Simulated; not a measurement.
Method: DFT PBE, scalar-relativistic, plane waves, PAW. All cells share a 420 eV cutoff and Γ-centred k meshes spaced at most about 0.3 Å⁻¹ (about 0.25 or finer for metals, 2π included). No spin polarisation.

Each guess is relaxed in cell and atoms at zero pressure, on a coarse mesh first where it starts far from rest and then on a converged one. The steps can't lower the symmetry of the start, but it can rise. Energies are static (0 K, no zero-point motion).

Two unrelaxed guesses for SrInH₃:

Guess 1.

```cif
data_structure
_symmetry_space_group_name_H-M 'P4/mmm'
_symmetry_Int_Tables_number 123
_cell_length_a 4.0345
_cell_length_b 4.0345
_cell_length_c 4.5342
_cell_angle_alpha 90.000
_cell_angle_beta 90.000
_cell_angle_gamma 90.000
_cell_volume 73.80
loop_
_atom_site_label
_atom_site_type_symbol
_atom_site_symmetry_multiplicity
_atom_site_Wyckoff_symbol
_atom_site_fract_x
_atom_site_fract_y
_atom_site_fract_z
_atom_site_occupancy
Sr1 Sr 1 d 0.50000 0.50000 0.50000 1
In1 In 1 a 0.00000 0.00000 0.00000 1
H1 H 1 b 0.00000 0.00000 0.50000 1
H2 H 2 f 0.00000 0.50000 0.00000 1
```

Guess 2.

```cif
data_structure
_symmetry_space_group_name_H-M 'Pm-3m'
_symmetry_Int_Tables_number 221
_cell_length_a 4.3758
_cell_length_b 4.3758
_cell_length_c 4.3758
_cell_angle_alpha 90.000
_cell_angle_beta 90.000
_cell_angle_gamma 90.000
_cell_volume 83.78
loop_
_atom_site_label
_atom_site_type_symbol
_atom_site_symmetry_multiplicity
_atom_site_Wyckoff_symbol
_atom_site_fract_x
_atom_site_fract_y
_atom_site_fract_z
_atom_site_occupancy
Sr1 Sr 1 b 0.50000 0.50000 0.50000 1
In1 In 1 a 0.00000 0.00000 0.00000 1
H1 H 3 c 0.50000 0.50000 0.00000 1
```

Problem. Do they relax into the same structure? If not, which is lower?

Solution. No. Guess 2 ends lower, by 24 meV/atom. Guess 1: P4/mmm at 14.8 Å³/atom → Pm-3m (cubic perovskite type) at 15.6 Å³/atom; Guess 2: Pm-3m at 16.8 Å³/atom → Pm-3m (cubic perovskite type) at 20.3 Å³/atom. Counting H atoms around In and Sr (those within 1.25 times the shortest such distance or 1.15 times the sum of covalent radii; the shortest distance is added where it is long for a bond), the end of guess 1 has Sr 12, In 6 and the end of guess 2 has Sr 6, In 12 from 3.3 Å. End of guess 1. Conventional cell: a = 4.272 Å. Around Sr lie 12 H at 3.02 Å and 8 In at 3.70 Å; In is surrounded by 6 H at 2.14 Å and 8 Sr at 3.70 Å; around H lie 2 In at 2.14 Å, 4 Sr at 3.02 Å and 8 H at 3.02 Å. End of guess 2. Conventional cell: a = 4.662 Å. Sr is surrounded by 6 H at 2.33 Å; In is surrounded by 12 H at 3.30 Å (long contacts); around H lie 2 Sr at 2.33 Å, 4 In at 3.30 Å and 8 H at 3.30 Å.

Ends held by symmetry can be saddle points. Neither end is the lowest form computed: that has space group P4mm (No. 99) and lies 40 meV/atom below the better end. Even the lowest of the cells shown lies +0.06 eV/atom against the elements. For metals, differences of a few meV/atom aren't resolved. With hydrogen, zero-point motion can shift such differences by 10 meV/atom or more. Some candidate types were left out of the draw beforehand, so a known form may be missing.
